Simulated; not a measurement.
Method: DFT PBE, scalar-relativistic, plane waves, PAW. Settings: cutoff 420 eV, Γ-centred meshes spaced at most about 0.3 Å⁻¹, and about 0.25 Å⁻¹ or finer for metals (2π included), Gaussian smearing. Spin is collinear in cells that carry moments; the others ran without spin or lost their moments.

All energies are static (0 K, no zero-point motion).

Problem. Which of these relaxed structures of Zr₂TiB₂ is the lowest in energy?
1.
(no moments)
```
CELL_PARAMETERS angstrom
3.15485 0.00000 0.00000
-1.57742 2.73218 0.00000
0.00000 0.00000 8.53931
ATOMIC_POSITIONS crystal
Zr 0.00000 0.00000 0.79390
Zr 0.00000 0.00000 0.20611
Ti 0.66667 0.33333 0.50000
B 0.33333 0.66667 0.00000
B 0.66667 0.33333 0.00000
```

2.
(parallel moments up to 1.1 μB)
```
CELL_PARAMETERS angstrom
-2.22072 2.22072 4.36026
2.22072 -2.22072 4.36026
2.22072 2.22072 -4.36026
ATOMIC_POSITIONS crystal
Zr 0.32501 0.32501 0.00000
Zr 0.67499 0.67499 0.00000
Ti 0.00000 0.00000 0.00000
B 0.25000 0.75000 0.50000
B 0.75000 0.25000 0.50000
```

3.
(no moments)
```
CELL_PARAMETERS angstrom
3.00915 0.00000 0.00000
0.00000 3.00915 0.00000
0.00000 0.00000 8.59276
ATOMIC_POSITIONS crystal
Zr 0.50000 0.50000 0.72252
Zr 0.50000 0.50000 0.27748
Ti 0.00000 0.00000 0.00000
B 0.50000 0.00000 0.50000
B 0.00000 0.50000 0.50000
```

4.
(no moments)
```
CELL_PARAMETERS angstrom
6.22419 0.00000 0.00000
0.00000 3.57021 0.00000
-1.26169 0.00000 6.42577
ATOMIC_POSITIONS crystal
Zr 0.55850 0.50000 0.73699
Zr 0.00000 0.50000 0.50000
Zr 0.44150 0.50000 0.26301
Zr 0.00000 0.50000 0.00000
Ti 0.75298 0.00000 0.14171
Ti 0.24702 0.00000 0.85829
B 0.65464 0.00000 0.49406
B 0.14735 0.00000 0.27021
B 0.85265 0.00000 0.72979
B 0.34536 0.00000 0.50594
```

Solution. 1. The next of these, cell 4, lies 131 meV/atom higher. Forms: cell 1 P-6m2; cell 4 P2/m; cell 3 P4/mmm; cell 2 I4/mmm. Counting B atoms around Ti and Zr (those within 1.25 times the shortest such distance or 1.15 times the sum of covalent radii; a plus sign parts nearer from farther groups; the shortest distance is added where it exceeds 1.18 times the sum of covalent radii; a slash parts the counts of unlike sites): cell 1 has Zr 6, Ti 8+12 from 4.3 Å; cell 4 has Zr 4/6/8, Ti 2+1; cell 3 has Zr 4, Ti 8+16 from 4.6 Å; cell 2 has Zr 4, Ti 8 from 3.1 Å. Cell 1 holds B–B nets (shortest 1.82 Å); cell 4 holds B–B units of three or more atoms (shortest 1.78 Å) (bonds between like non-metal atoms; other contacts aren't counted). Origin: cell 1 and cell 4, each invented, then shaken at random and relaxed again; cell 2 and cell 3, invented. Shaken at random and relaxed again, cell 3 falls into cell 1, 0.77 eV/atom lower, so it is a saddle point or a shallow minimum.

Another magnetic order may lie lower. Cells without such a test can be saddle points. Some structure types and database cells were kept out of the candidates from the start, so a known form may be missing.
